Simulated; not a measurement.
**Li3ZrN2 under compression: one row to predict**

The structure comes from a generated guess, relaxed at this level; another structure or a mixture of phases may lie lower.

All numbers below come from an electronic-structure code, DFT PBE, scalar-relativistic, plane waves, PAW. The final run on the 6-atom cell used 420 eV, a Γ-centred 10×10×4 mesh, 0.10 eV smearing and no spin polarisation.

```cif
data_structure
_symmetry_space_group_name_H-M 'P4mm'
_symmetry_Int_Tables_number 99
_cell_length_a 3.1823
_cell_length_b 3.1823
_cell_length_c 8.6470
_cell_angle_alpha 90.000
_cell_angle_beta 90.000
_cell_angle_gamma 90.000
_cell_volume 87.57
loop_
_atom_site_label
_atom_site_type_symbol
_atom_site_symmetry_multiplicity
_atom_site_Wyckoff_symbol
_atom_site_fract_x
_atom_site_fract_y
_atom_site_fract_z
_atom_site_occupancy
Li1 Li 1 a 0.00000 0.00000 0.88590 1
Li2 Li 1 a 0.00000 0.00000 0.37423 1
Li3 Li 1 b 0.50000 0.50000 0.59259 1
Zr1 Zr 1 b 0.50000 0.50000 0.15741 1
N1 N 1 a 0.00000 0.00000 0.11121 1
N2 N 1 b 0.50000 0.50000 0.37866 1
```

The cell was set to several volumes, with shape and atoms relaxed at each where symmetry leaves them free. Pressure is positive in compression, and energies count from the lowest row. No row has a gap on its mesh.

```
row  V (Å³/atom)  P (GPa)  ΔE (meV/atom)
  1       12.844     7.28           35.4
  2       13.281     4.97           18.7
  3       13.719        ?              ?
  4       14.157     1.39            1.9
  5       14.595     0.02            0.0
  6       15.033    -1.11            1.4
  7       15.471    -2.03            5.6
  8       16.054    -3.03           14.7
```

Question: Find B = −V·ΔP/ΔV from rows 4 and 6 and from rows 1 and 2, and from the two its slope B′ and its value B0 at zero pressure.

Answer: Rows 4 and 6 give −(14.157 + 15.033)/2 × (-1.11 − (1.39))/(15.033 − 14.157) = 41.7 GPa at a mean pressure of 0.14 GPa. Rows 1 and 2 give −(12.844 + 13.281)/2 × (4.97 − (7.28))/(13.281 − 12.844) = 69.0 GPa at a mean pressure of 6.12 GPa. So B′ = (69.0 − 41.7)/(6.12 − (0.14)) = 4.57 and B0 = 41.7 − 4.57 × (0.14) = 41.1 GPa. A third-order Birch–Murnaghan fit to all the energies gives B0 = 40.3 GPa and B′ = 5.3.

Question: Estimate the pressure and energy of row 3.

Answer: From row 5, V0 = 14.595 × (1 + (0.02)/41.1) = 14.602 Å³/atom. Murnaghan's form P = (B0/B′)·[(V0/V)^B′ − 1] gives (41.1/4.57) × [(14.602/13.719)^4.57 − 1] = 2.97 GPa; the computed pressure is 3.02 GPa, so the estimate is off by -0.05 GPa. The work of compression from row 4, with the mean of the two pressures, gives ΔE = 1.9 + (2.97 + 1.39)/2 × (14.157 − 13.719)/160.2 × 1000 = 7.9 meV/atom (1 eV/Å³ = 160.2 GPa); the computed value is 7.9 meV/atom.

All volumes keep the k mesh of the relaxed cell. A later test with randomly moved atoms came back to the same energy, though modes that don't fit the test's cell weren't probed.

Run times: 9 of the runs behind this (inputs of 6 atoms; 1 unconverged or failed) lasted 52 s to 1.7 min of wall time each (median 85 s), on one thread of Intel Xeon at 2.7 GHz. Of these: PBE fixed-volume relaxation (7 runs), 72 s to 1.7 min each; PBE cell relaxation, 94 s. Launch command: `dft run input.yaml --threads 1 --pin off --max-ram 2560MiB --backend cpu --events-out ev --progress --plain --runs-dir out`. The times give a sense of scale, and aren't a controlled comparison. The hosts were shared, so the times are rough. The program was a development build.
